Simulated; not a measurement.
Computed with DFT PBE, scalar-relativistic, plane waves, PAW. Settings: cutoff 420 eV, Γ-centred meshes spaced at most about 0.3 Å⁻¹ (2π included), Gaussian smearing. No spin polarisation in the final relaxations.

Temperature and zero-point effects are left out.

Two relaxed structures of Al₂Ga₃Sb₅:

A. Space group I-4m2 (No. 119), tetragonal, a = 4.398 Å, c = 31.085 Å. Al has 4 Sb at 2.69 Å; Ga on a site of symmetry -4m2 has 4 Sb at 2.69 Å; Ga on a site of symmetry 2mm has 4 Sb at 2.69 Å; Sb on a site of symmetry 2mm has 2 Ga at 2.69 Å and 2 Al at 2.69 Å; Sb on a second site of symmetry 2mm is surrounded by 2 Ga at 2.69 Å and 2 Al at 2.69 Å; 1 more site not described.

B. Space group R3m (No. 160), trigonal, a = 4.398 Å, c = 53.839 Å. Al on its first site is surrounded by 4 Sb at 2.69–2.70 Å; Al on its second site is surrounded by 4 Sb at 2.69–2.70 Å; around Ga on its first site lie 4 Sb at 2.69–2.70 Å; Ga on its second site is surrounded by 4 Sb at 2.69 Å; Sb on its first site is surrounded by 3 Al at 2.69 Å and 1 Ga at 2.70 Å; 5 more sites not described.

Task: Which placement of the atoms is lower in energy, and by how much?

Result: They are level within the accuracy (under 1 meV/atom apart). The two share one framework of sites and differ in which element sits where. A has Al and Ga ordered on zinc blende sites, space group I-4m2 (No. 119), 30.1 Å³/atom and a gap of 0.24 eV on its mesh; B has Al and Ga ordered on zinc blende sites, space group R3m (No. 160), 30.1 Å³/atom and a gap of 0.10 eV. Counting Sb atoms around Al and Ga (those within 1.25 times the shortest such distance or 1.15 times the sum of covalent radii, 1.27 where that leaves under three), A and B both have Al 4, Ga 4. Both come from invented guesses.

Spin–orbit coupling, which can matter for Sb, is left out. Kohn–Sham gaps at this level usually fall short of measured ones. The missing spin–orbit coupling can work the other way here.

Run times: of two of the runs behind this (PBE cell relaxation; inputs of 10 atoms), the shorter took 6.1 min of wall time and the longer 7.9 min, on 4 threads of Arm Neoverse V1 or Intel Xeon Platinum 8488C (Sapphire Rapids). Launch command: `dft run input.yaml --threads 4 --pin off --max-ram 8192MiB --backend cpu --events-out ev --progress --plain --runs-dir out`. The hosts were shared, so the times are rough. The program was a development build.
